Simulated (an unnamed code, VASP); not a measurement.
HBr: VASP beside the unnamed code

The input INCAR:

```
SYSTEM = HBr
PREC = Accurate ; ENCUT = 520
EDIFF = 1E-8 ; ISMEAR = -1
SIGMA = 0.05 ; LREAL = Auto
LASPH = .True. ; NELM = 60
ALGO = Fast ; ISIF = 2
LWAVE = .False. ; LCHARG = .False.
GGA = PE ; LEFG = .True.
NBANDS = 46
```

Contents of KPOINTS:

```
regular mesh
0
Gamma
  4 4 4
  0 0 0
```

POSCAR

```
HBr
1.0
    0.0000000000      5.7600000000      5.7600000000
    5.7600000000      0.0000000000      5.7600000000
    5.7600000000      5.7600000000      0.0000000000
H Br
8 8
Direct
    0.0000000000      0.0000000000      0.0000000000
    0.0000000000      0.0000000000      0.5000000000
    0.0000000000      0.5000000000      0.0000000000
    0.0000000000      0.5000000000      0.5000000000
    0.5000000000      0.0000000000      0.0000000000
    0.5000000000      0.0000000000      0.5000000000
    0.5000000000      0.5000000000      0.0000000000
    0.5000000000      0.5000000000      0.5000000000
    0.2500000000      0.2500000000      0.2500000000
    0.2500000000      0.2500000000      0.7500000000
    0.2500000000      0.7500000000      0.2500000000
    0.2500000000      0.7500000000      0.7500000000
    0.7500000000      0.2500000000      0.2500000000
    0.7500000000      0.2500000000      0.7500000000
    0.7500000000      0.7500000000      0.2500000000
    0.7500000000      0.7500000000      0.7500000000
```

Input for the unnamed code:

```yaml
crystal:
  lattice:
    - [0.0, 5.76, 5.76]
    - [5.76, 0.0, 5.76]
    - [5.76, 5.76, 0.0]
  atoms:
    - { symbol: H, position: [0.0, 0.0, 0.0] }
    - { symbol: H, position: [0.0, 0.0, 0.5] }
    - { symbol: H, position: [0.0, 0.5, 0.0] }
    - { symbol: H, position: [0.0, 0.5, 0.5] }
    - { symbol: H, position: [0.5, 0.0, 0.0] }
    - { symbol: H, position: [0.5, 0.0, 0.5] }
    - { symbol: H, position: [0.5, 0.5, 0.0] }
    - { symbol: H, position: [0.5, 0.5, 0.5] }
    - { symbol: Br, position: [0.25, 0.25, 0.25] }
    - { symbol: Br, position: [0.25, 0.25, 0.75] }
    - { symbol: Br, position: [0.25, 0.75, 0.25] }
    - { symbol: Br, position: [0.25, 0.75, 0.75] }
    - { symbol: Br, position: [0.75, 0.25, 0.25] }
    - { symbol: Br, position: [0.75, 0.25, 0.75] }
    - { symbol: Br, position: [0.75, 0.75, 0.25] }
    - { symbol: Br, position: [0.75, 0.75, 0.75] }
kpoints:
  mp_grid: { grid: [4, 4, 4] }
scf:
  occupations: { method: fermi_dirac, width: 0.05 }
hamiltonian:
  xc: pbe
  pseudopotentials: { kind: paw }
output:
  forces: true
  efg:
    quadrupole_moments_barn: { H: 0.00285783, Br: 0.2579 }
    contact_densities: true
  core_levels: { shells: { Br: "3d" }, counted_from: fermi_level, add_spin: false }
```

Alike in both runs: task electric field gradients; functional PBE; k mesh 4 × 4 × 4; occupations fermi-dirac, width 0.05 eV; no spin polarisation.

```csv
,VASP,unnamed code
version,VASP 6.6.1,unnamed code
potentials or method,"VASP PAW PBE potentials, release 64 (H, Br)","plane-wave PAW, scalar-relativistic"
plane-wave cutoff (eV),520,420
valence electrons in the cell,64,64
```

|  | VASP | unnamed code | unnamed code less VASP |
| --- | --- | --- | --- |
| Vzz of the field gradient on the site that differs most (V/Å²) | 0.0 | 0.0 | 0.00 |

How long it took:

|  | VASP | unnamed code |
| --- | --- | --- |
| wall time | not given | 20 s |
| run on | 1 core | 1 thread |
| processor | Intel Xeon Platinum 8488C (Sapphire Rapids) | Arm Neoverse V2 |
| launch command | `mpirun -np 1 vasp_std > vasp.out` | `dft run input.yaml --threads 1 --pin off --max-ram 2560MiB --backend cpu --events-out ev --progress --plain --runs-dir out` |

Each run was timed once on a shared host, so it is rough. A time includes anything else that the run computed. The unnamed code was a development build. These times show the scale of the cost.
